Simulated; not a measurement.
The calculation used DFT PBE, scalar-relativistic, plane waves, PAW. Settings: cutoff 420 eV, Γ-centred meshes spaced at most about 0.3 Å⁻¹, and about 0.25 Å⁻¹ or finer for metals (2π included), Gaussian smearing. Spin is collinear.

Each guess is relaxed in cell and atoms at zero pressure, on a coarse mesh first where it starts far from rest and then on a converged one. The steps can't lower the symmetry of the start, but it can rise. Energies are static (0 K, no zero-point motion).

Two unrelaxed guesses for Li₂Ca₃Ru:

A.

```yaml
crystal:
  lattice:
    - [5.18040, 0.00000, 0.00000]
    - [-2.59020, 4.48636, 0.00000]
    - [0.00000, 0.00000, 5.20504]
  atoms:
    - { symbol: Li, position: [0.33333, 0.66667, 0.00000] }
    - { symbol: Li, position: [0.66667, 0.33333, 0.00000] }
    - { symbol: Ca, position: [0.50000, 0.00000, 0.50000] }
    - { symbol: Ca, position: [0.00000, 0.50000, 0.50000] }
    - { symbol: Ca, position: [0.50000, 0.50000, 0.50000] }
    - { symbol: Ru, position: [0.00000, 0.00000, 0.50000] }
```

B.

```yaml
crystal:
  lattice:
    - [5.65885, 0.00000, 0.00000]
    - [-2.82943, 4.90071, 0.00000]
    - [0.00000, 0.00000, 4.25920]
  atoms:
    - { symbol: Li, position: [0.33333, 0.66667, 0.50000] }
    - { symbol: Li, position: [0.66667, 0.33333, 0.50000] }
    - { symbol: Ca, position: [0.50000, 0.00000, 0.00000] }
    - { symbol: Ca, position: [0.00000, 0.50000, 0.00000] }
    - { symbol: Ca, position: [0.50000, 0.50000, 0.00000] }
    - { symbol: Ru, position: [0.00000, 0.00000, 0.00000] }
```

**Question.** Which guess leads to the lower structure, and by how much?

**Answer.** Both fall into one structure. A: P6/mmm at 20.2 Å³/atom → P6/mmm at 35.9 Å³/atom; B: P6/mmm at 19.7 Å³/atom → P6/mmm at 35.9 Å³/atom. Conventional cell: a = 6.473 Å, c = 5.943 Å. Around Li lie 6 Ca at 3.51 Å and 3 Li at 3.74 Å; around Ca lie 4 Ca at 3.24 Å, 2 Ru at 3.24 Å and 4 Li at 3.51 Å; around Ru lie 6 Ca at 3.24 Å.

```cif
data_structure
_symmetry_space_group_name_H-M 'P 1'
_symmetry_Int_Tables_number 1
_cell_length_a 6.4731
_cell_length_b 6.4731
_cell_length_c 5.9435
_cell_angle_alpha 90.000
_cell_angle_beta 90.000
_cell_angle_gamma 120.000
_cell_volume 215.67
loop_
_atom_site_label
_atom_site_type_symbol
_atom_site_fract_x
_atom_site_fract_y
_atom_site_fract_z
_atom_site_occupancy
Li1 Li 0.33333 0.66667 0.00000 1
Li2 Li 0.66667 0.33333 0.00000 1
Ca1 Ca 0.50000 0.00000 0.50000 1
Ca2 Ca 0.00000 0.50000 0.50000 1
Ca3 Ca 0.50000 0.50000 0.50000 1
Ru1 Ru 0.00000 0.00000 0.50000 1
```

Ends held by symmetry can be saddle points. This end isn't the lowest form computed: that has space group Cmmm (No. 65) and lies 0.61 eV/atom below it. Even the lowest of the cells shown lies +0.85 eV/atom against the elements. The magnetic state reached may not be the lowest. Some structure types and database cells were kept out of the candidates from the start, so a known form may be missing.
